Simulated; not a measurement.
## What DFT gives for ScSi$_{2}$

```xyz
6
Lattice="1.8140 3.3279 -3.9562 -1.8930 3.2749 -0.0808 2.0434 3.2630 4.0115" Properties=species:S:1:pos:R:3 pbc="T T T"
Sc    3.7122    6.3919   -0.0379
Sc   -0.0177    6.2318   -0.2593
Si    2.0514    5.6895    2.2151
Si    1.6652    5.3356   -1.8925
Si    0.1918    4.4671    1.9302
Si   -0.1012    4.5457   -2.1460
```

The numbers come from plane-wave PAW DFT: r2SCAN, no spin polarisation, 500 eV, 4×6×4 (shifted by 0, 0.5, 0 steps) k points, fermi-dirac occupations (width 0.1 eV). Nothing was relaxed.

- Stress: The pressure is 15.9 GPa (compression positive), so with the atoms held at these fractions the cell would first expand; the forces are large, so a full relaxation may end otherwise. The principal stresses 1.3, 17.3, 29.2 GPa differ, so its shape would change too.
- Forces: The largest is on Si4: 7.75 eV/Å, components (7.23, 2.77, -0.14). It makes 171° with the line to a nearest neighbour, Si6 at 1.95 Å, pointing away from it.
- Electronic structure: It is a metal, with about 3.3 states/eV a cell as the mean within 0.25 eV of the Fermi level, mostly Sc d (46 %) and Si p (32 %).

Origin: a known structure type with other elements, at an estimated volume, so it need not be a known compound. Caveats: the k mesh is coarse if the cell is a metal; atoms or cell far from equilibrium.

The run behind this (6 atoms in its input) took 38 s (wall time) on one thread (processor not recorded). The program was a development build.
